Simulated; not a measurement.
An input:

```yaml
crystal:
  lattice:
    - [-3.0705227113, 3.0697874477, 1.1939031438]
    - [3.0697874477, -3.0705227113, 1.1939031438]
    - [1.713242253, 1.713242253, -1.1952497805]
  atoms:
    - { symbol: V, position: [1.2188e-06, 0.9999987812, 1.0] }
    - { symbol: V, position: [0.7499987812, 0.2500012188, 0.5] }
hamiltonian:
  xc: pbe
  pseudopotentials:
    kind: paw
    paw:
      V: "pseudopotentials/V.paw"
basis:
  ecutwfc: 420
  fft_grid_basis: typed
kpoints:
  mp_grid: { grid: [16, 16, 14], shift: [0, 0, 0] }
magnetization:
  spin_polarized: false
scf:
  occupations: { method: fermi_dirac, width: 0.1 }
  lower_state_search: "off"
output:
  stress: true
```

and its output:

```
Engine: dft, x86_64-unknown-linux-gnu
Pseudopotentials: kind: paw
Pseudopotential: V, paw, valence charge 13, recommended cutoff 420 eV (normal) 
Functional definition: PBE
  parameter kappa = 0.804
  parameter beta = 0.06672455060314922
  exchange = pbe_x(kappa = kappa, mu = beta*pi^2/3)
  correlation = pbe_c(beta = beta)
Crystal: 2 atoms, lattice volume = 25.114 Å³
Basis set: ecut = 420 eV, 501 PW (Γ)
Bands: 17, of which v1, the nominal top of the filled ones, is band 13 counted from 1 (12 counted from 0)
Symmetry: 4 space group operations
Space group: C2/c (ITA 15), of the structure as read, at distance tolerance 2.9e-5 Å
k-points: 962 of 3584
Non-local potential: V, projectors of the file, l = 0: 3, l = 1: 2, l = 2: 3, l = 3: 1
PAW form: soft (Blöchl's): semilocal exchange-correlation on the pseudo side does not see the compensation charge
PAW one-centre angular grid: V, 590 points (default); XC on 64 Gauss nodes
Initial density: superposition of atomic densities (neutral atoms: chi_scale 0, normalization atom), corrected by the library's trained network
Initial wavefunctions: pseudopotential atomic-orbital guess
Functional: x = pbe(κ = 0.804, μ = 0.2195149727645171), c = pbe(β = 0.06672455060314922)
SCF iter   1: F=—  HF=-5824.549312 eV  |F-HF|=—  |Δ(HF+E_count)|=         —  Δρ=5.00e-3  dr2=4.58e-3  ethr=1.77e-3  ⟨swp⟩=3.9  Hψ=59871  notcnv=0
SCF iter   2: F=—  HF=-5824.548520 eV  |F-HF|=—  |Δ(HF+E_count)|=   7.93e-4  Δρ=2.50e-3  dr2=1.18e-3  ethr=1.76e-5  ⟨swp⟩=1.0  Hψ=24050  notcnv=0
SCF iter   3: F=—  HF=-5824.548280 eV  |F-HF|=—  |Δ(HF+E_count)|=   2.40e-4  Δρ=3.02e-4  dr2=1.44e-5  ethr=4.53e-6  ⟨swp⟩=2.1  Hψ=20904  notcnv=0
SCF iter   4: F=—  HF=-5824.548278 eV  |F-HF|=—  |Δ(HF+E_count)|=   1.95e-6  Δρ=1.13e-4  dr2=2.31e-6  ethr=5.54e-8  ⟨swp⟩=2.1  Hψ=28866  notcnv=0
SCF iter   5: F=—  HF=-5824.548277 eV  |F-HF|=—  |Δ(HF+E_count)|=   3.84e-7  Δρ=2.40e-5  dr2=1.47e-7  ethr=8.89e-9  ⟨swp⟩=2.4  Hψ=25561  notcnv=0
SCF iter   6: F=—  HF=-5824.548278 eV  |F-HF|=—  |Δ(HF+E_count)|=   9.70e-8  Δρ=1.84e-5  dr2=3.20e-7  ethr=3.85e-10  ⟨swp⟩=4.0  Hψ=50367  notcnv=0
SCF iter   7: F=-5824.548277 eV  HF=-5824.548277 eV  |F-HF|=2.04e-10  |Δ(HF+E_count)|=   8.54e-8  Δρ=1.69e-6  dr2=4.38e-10  ethr=3.85e-10  ⟨swp⟩=2.0  Hψ=56233  notcnv=0
SCF 1 converged in 7 iterations: F = -5824.548277 eV  dr2 = 4.38e-10
SCF converged after 7 iterations
Free energy (F): -5824.548277 eV
Harris-Foulkes:  -5824.548277 eV  (|F-HF|=2.04e-10)
Internal energy: -5824.467492 eV  (E = F + TS)
E sigma→0 (E₀):  -5824.507885 eV
Entropy (-TS):   -0.080785 eV (-40.393 meV/atom)
Fermi energy:    18.107862 eV
--- Per-component energies (eV) ---
  E_band       = -251.429521
  E_kinetic    = 677.916930
  E_local      = -1701.699929  (includes V_loc(G=0)·N_el)
  E_nonlocal   = -89.710834
  E_hartree    = 796.424880
  E_xc         = -262.423496
  E_vxc        = -332.852047  (∫ρ·V_xc dr)
  E_paw        = -2226.953137  (= ΣΔE_a)
  E_vpaw       = -397.932863  (= ΣTr[D̂ρ^β])
  E_aug_tail   = 0.000551  (compensation charges beyond the density's cutoff)
  E_ewald      = -3018.022457
  E_smearing   = -0.080785  (= −TS)
  E_closure    = 0.000000  (closes the sum)
  Σ components = -5824.548277   (vs F -5824.548277, Δ=0.00e0)
--- Stress (GPa, compression-positive) ---
       17.221886       0.051466       0.036772
        0.051466      17.221886       0.036772
        0.036772       0.036772      17.191132
  P = ⅓ Tr σ = 17.2116 GPa (172.116 kbar)
```

Launched by

```sh
dft run input.yaml --threads 1 --pin off --max-ram 3584MiB --backend cpu --events-out ev --progress --plain --runs-dir out
```

On 1 thread of Intel(R) Xeon(R) Platinum 8259CL CPU @ 2.50GHz (Skylake/Cascade Lake) (shared host) this took about 38 s of wall time and 34 s of CPU time.
